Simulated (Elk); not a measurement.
## A metal with nuclear charge 20.50 (Ca–Sc)

Fractional nuclear charges stand for the mean of neighbouring elements (the virtual-crystal approximation); no such atom exists.

Elk 11.2.3 (with local patches), all-electron APW+lo, PBE, scalar-relativistic bands, R·Kmax = 7.5, lmax = 8, energies extrapolated to zero smearing, Fermi–Dirac smearing of 0.054 eV, spheres of 2.60 bohr, meshes bcc 13×13×13, fcc 13×13×13, hcp 12×12×7; all structures at 33.45 Å³/atom, hcp at c/a = 1.62. For eight real non-magnetic metals such differences agreed with a second LAPW code within 2 meV/atom on the same meshes, but the meshes themselves leave up to 10 meV/atom. N(EF) comes from the interpolated density of states. The volume was set, not relaxed.

(1) Which structure is lowest at this volume?

Answers

(1) hcp, 6 meV/atom below fcc, too close to call on these meshes:

```tsv
structure	E − E(bcc, no spin) (meV/atom)	N(EF), interpolated DOS (states/eV/atom)
bcc	0.0	1.96
fcc	-3.2	2.10
hcp	-9.3	2.25
```

Timing: 3 timed runs behind this took 14 to 35 s of wall time each, on one thread of Arm Neoverse N1. Launch command: `OMP_NUM_THREADS=1 elk`. The hosts were shared with other jobs.
